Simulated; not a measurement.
# TiTe: relaxation of cell and atoms with PBEsol

Crystal: TiTe.

```
Ti Te
1.0
     3.63109    0.00000    0.00000
     0.00000    3.63109    0.00000
     0.00000    0.00000    3.63109
Ti Te
1 1
Direct
  0.00000 0.00000 0.00000
  0.50000 0.50000 0.50000
```

The cell comes from a database or a generator and needn't be the stable form of this composition.

```
Program               : unnamed code
Task                  : relaxation of cell and atoms
Functional            : PBEsol
Potentials or basis   : built-in PAW
Cutoff                : 420 eV (not typed: the program's choice for these potentials)
k mesh                : 7 × 7 × 7
Occupations           : fermi-dirac, width 0.05 eV
Spin                  : no spin polarisation
Target pressure       : 20 GPa
Target pressure (GPa) : 20
```

- Relaxed volume: 16.79 Å³/atom
- Relaxed cell: a = 3.226 Å, b = 3.226 Å, c = 3.226 Å, α = 90.00°, β = 90.00°, γ = 90.00°
- Space group after relaxing (to 0.05 Å): Pm-3m (No. 221)
- Energy change on relaxing (the enthalpy is what falls): -117.7 meV/atom
- Ionic steps: 6
- Pressure after relaxing: 20.0 GPa
- Band gap on the k mesh: none (metal or under the smearing width)

The path:
| step | energy change (eV) | largest force (eV/Å) | volume (Å³) |
| --- | --- | --- | --- |
| 1 | 0.0000 | 0.0000 | 47.88 |
| 2 | -0.4547 | 0.0000 | 41.21 |
| 3 | -0.3967 | 0.0000 | 35.19 |
| 4 | -0.1649 | 0.0000 | 33.03 |
| 5 | -0.2375 | 0.0000 | 33.57 |
| 6 | -0.2353 | 0.0000 | 33.57 |

Final structure:
```yaml
crystal:
  lattice:
    - [3.22602, 0.00000, 0.00000]
    - [0.00000, 3.22602, 0.00000]
    - [0.00000, 0.00000, 3.22602]
  atoms:
    - { symbol: Ti, position: [0.00000, 0.00000, 0.00000] }
    - { symbol: Te, position: [0.50000, 0.50000, 0.50000] }
```

Levels at points of the mesh, in eV from the Fermi level:
| k point | band 11 | band 12 | band 13 | band 14 | band 15 | band 16 | band 17 | band 18 |
| --- | --- | --- | --- | --- | --- | --- | --- | --- |
| (0.00, 0.00, 0.00) | -1.93 | -1.93 | -0.72 | -0.72 | -0.72 | 1.49 | 1.49 | 1.49 |

Run time: 5 s on 2 threads of Arm Neoverse V1, on a shared host, peak memory 0.32 GiB.

Caveat: the volume moved by over 15 %; the plane-wave basis is chosen anew once the cell has moved, so the energies of steps on either side of that aren't comparable; the PAW data sets come from PBE, with cores solved anew for the run's functional, which leaves a small shift of forces and pressure. Spin-orbit coupling is left out, which matters for the levels of Te.
